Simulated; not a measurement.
All numbers below come from DFT PBE, scalar-relativistic, plane waves, PAW. Cutoff 420 eV, Γ-centred meshes of about 0.25 Å⁻¹ or finer for metals and 0.3 Å⁻¹ for insulators (2π included), Gaussian smearing. No spin polarisation.

A search over trial structures of Ta₂SiI₂O gave this relaxed cell.

```
Ta Si I O
1.0
    -2.04881    2.04881    9.49741
     2.04881   -2.04881    9.49741
     2.04881    2.04881   -9.49741
Ta Si I O
2 1 2 1
Direct
  0.05802 0.55802 0.50000
  0.55802 0.05802 0.50000
  0.64331 0.64331 0.00000
  0.43742 0.43742 0.00000
  0.77470 0.77470 0.00000
  0.03127 0.03127 0.00000
```

Problem. Is this structure dynamically stable?

Solution. As far as tested, yes. The phonons at Γ show no imaginary mode. (Phonon run: 10×10×4 k mesh, Gaussian smearing of 0.01 eV.) After random moves of the atoms it relaxes back. Other q points weren't tested. The optical modes at Γ run from 33 to 494 cm⁻¹. Around Ta lie 2 O at 2.11 Å, 2 Si at 2.61 Å, 4 Ta at 2.90 Å and 2 I at 3.07 Å; around Si lie 1 I at 2.50 Å and 4 Ta at 2.61 Å; around I on its first site lie 4 Ta at 3.07 Å and 4 O at 3.40 Å; O has 4 Ta at 2.11 Å and 4 I at 3.40 Å; 1 more site not described.

Weakly bound directions are ill-defined at this level, which has no dispersion term. These runs have no spin–orbit coupling, which can matter for I and Ta. Phonons of metals hang on the k mesh and the smearing.

Wall-clock times, where recorded: PBE cell relaxation (6 atoms), 7.1 min on one thread; PBE phonon run, 13 min on 3 threads. They ran on Intel Xeon at 2.7 GHz. Launch command of the longer: `dft run input.yaml --threads 3 --pin off --max-ram 7680MiB --backend cpu --events-out ev --progress --plain --runs-dir out`. The times give a sense of scale, and aren't a controlled comparison. The hosts were shared, so the times are rough. The program was a development build.
